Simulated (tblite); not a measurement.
## Ca2TeS: one setting at a time in tblite

Simulated with tblite 0.8.0. This is a test of settings. The cell was built from a prototype and was relaxed with r2SCAN in plane waves (unnamed code). It may be hypothetical. All runs are without spin polarisation.

The symmetry is R-3m (No. 166, trigonal); a = 4.257 Å, c = 21.042 Å in the conventional setting, 27.52 Å³ an atom. Around S lie 6 Ca at 2.92 Å; around Te lie 6 Ca at 3.12 Å; around Ca lie 3 S at 2.92 Å and 3 Te at 3.12 Å.

The base run uses GFN2-xTB on a cluster of 108 atoms.

```python
import json
from ase import Atoms
from ase.build import make_supercell
from ase.units import Bohr, GPa, Hartree
from tblite.interface import Calculator

atoms = Atoms(['S', 'Te', 'Ca', 'Ca'],
              cell=[[2.12839036, 1.22882675, 7.01391676], [-2.12839036, 1.22882675, 7.01391676], [0.0, -2.45765349, 7.01391676]],
              scaled_positions=[[1.0, 0.0, 0.0], [0.5, 0.5, 0.5], [0.258326346, 0.258326346, 0.258326346], [0.741673654, 0.741673654, 0.741673654]],
              pbc=True)
cluster = make_supercell(atoms, [[3, -3, 0], [0, 3, -3], [1, 1, 1]])
calc = Calculator('GFN2-xTB', cluster.numbers, cluster.positions / Bohr, lattice=cluster.cell[:] / Bohr, periodic=cluster.pbc)
calc.set('temperature', 0.02 / Hartree)
calc.set('max-iter', 150)
res = calc.singlepoint()
levels = res.get('orbital-energies') * Hartree
nv = round(res.get('orbital-occupations').sum() / 2)
cells = len(cluster) // len(atoms)
out = {'energy_per_cell': res.get('energy') * Hartree / cells, 'homo': levels[nv - 1], 'lumo': levels[nv],
       'stress': (-res.get('virial') * Hartree / cluster.get_volume() / GPa).tolist(), 'charges': res.get('charges')[:len(atoms)].tolist(), 'electrons': 2 * nv / cells}
json.dump(out, open('results.json', 'w'))
for key, value in out.items():
    print(key, value)
```

Command: `python run.py`. It took 24 s on 1 thread of Arm Neoverse V2 (shared host), peak memory 0.22 GiB.

It converged with a gap of 0.32 eV and a pressure of 0.77 GPa (positive in compression). xTB was fitted to molecules, so gaps, charges and pressures of solids can be far off.

Each further run moved one setting: temperature (electronic temperature in eV); accuracy (scale of the thresholds); mixer-damping (damping of the charge mixer); cluster (size of the cluster in conventional cells). Changes are from the base run, which isn't itself converged in every setting; energies of another Hamiltonian, functional, basis or charge aren't compared, and those at a high electronic temperature are mostly its entropy term.

```csv
setting,how it ended,gap change (eV),energy change (meV/atom),pressure change (GPa),time (s)
temperature = 0.1,converged,0.06,-1.4,0.18,22
accuracy = 0.01,converged,0.00,0.0,0.00,45
mixer-damping = 0.7,converged,0.00,0.0,0.00,24
mixer-damping = 1.0 (poor on purpose),converged,0.00,0.0,0.00,41
cluster = 1x1x1 (poor on purpose),not converged,–,–,–,1.6
```

accuracy = 0.01 changes nothing that matters here. mixer-damping = 0.7 changes nothing that matters here. mixer-damping = 1.0 changes nothing that matters here. With cluster = 1x1x1 the cycle ended unconverged.

The end of the log, shortened, for cluster = 1x1x1:

```
    142     -18.78914259422  -4.2451254E-02   5.7968594E-01
    143     -18.68205520400   1.0708739E-01   5.6240851E-01
    144     -18.94374040780  -2.6168520E-01   5.7577267E-01
    145     -19.31530798494  -3.7156758E-01   3.9674241E-01
    146     -19.20720697260   1.0810101E-01   4.6863993E-01
    147     -18.72086234237   4.8634463E-01   4.6917574E-01
    148     -18.68377169115   3.7090651E-02   4.7271741E-01
    149     -19.08489978239  -4.0112809E-01   4.4551999E-01
    150     -19.29939948451  -2.1449970E-01   4.3176445E-01
------------------------------------------------------------
 total:                                   1.091 sec
tblite.exceptions.TBLiteRuntimeError: SCF not converged in 150 cycles
```

Spin-orbit coupling is left out, which matters wherever the heavy atoms make up the band edges.
